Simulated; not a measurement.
A plane-wave DFT run (scalar-relativistic PAW potentials unless the input names others): input and command.

```yaml
crystal:
  lattice:
    - [6.6109503557, 0.0, 0.0]
    - [-3.3054751778, 5.7252509512, 0.0]
    - [0.0, 0.0, 3.714526334]
  atoms:
    - { symbol: Cs, position: [0.3333333333, 0.6666666667, 0.5], spin: 2.0 }
    - { symbol: Cs, position: [0.6666666667, 0.3333333333, 0.5] }
    - { symbol: H, position: [0.7397386336, 0.0, 0.0] }
    - { symbol: H, position: [0.2602613664, 0.2602613664, 0.0] }
    - { symbol: H, position: [0.0, 0.7397386336, 0.0] }
    - { symbol: H, position: [0.1217616319, 0.0, 0.5] }
    - { symbol: H, position: [0.8782383681, 0.8782383681, 0.5] }
    - { symbol: H, position: [0.0, 0.1217616319, 0.5] }
    - { symbol: Pt, position: [0.0, 0.0, 0.0] }
basis:
  ecutwfc: 420
kpoints:
  mp_grid: { grid: [6, 6, 10] }
hamiltonian:
  xc: pbe
scf:
  occupations: { method: gaussian, width: 0.1 }
  max_iter: 80
output:
  forces: true
  eigenvalues: true
  stress: true
relax:
  adjacent_minimum: "off"
  f_tol: 0.01
  max_steps: 80
  cell: { stress_tol: 0.05 }
```

```bash
dft run input.yaml --threads 1 --pin off --max-ram 2560MiB --backend cpu --events-out ev --progress --plain --runs-dir out
```

**Question.** Will this input run?

**Answer.** The program refuses it, because of a moment without spin polarisation (crystal.atoms[0].spin: not typed → 2.0). Without that key it is accepted.

Abridged log:
```
Error: inconsistent input (magnetization.spin_polarized): false but per-atom `spin:`, `per_species`, `initial_magnetization`, `magnetic_field`, or `spin_locking` is set
```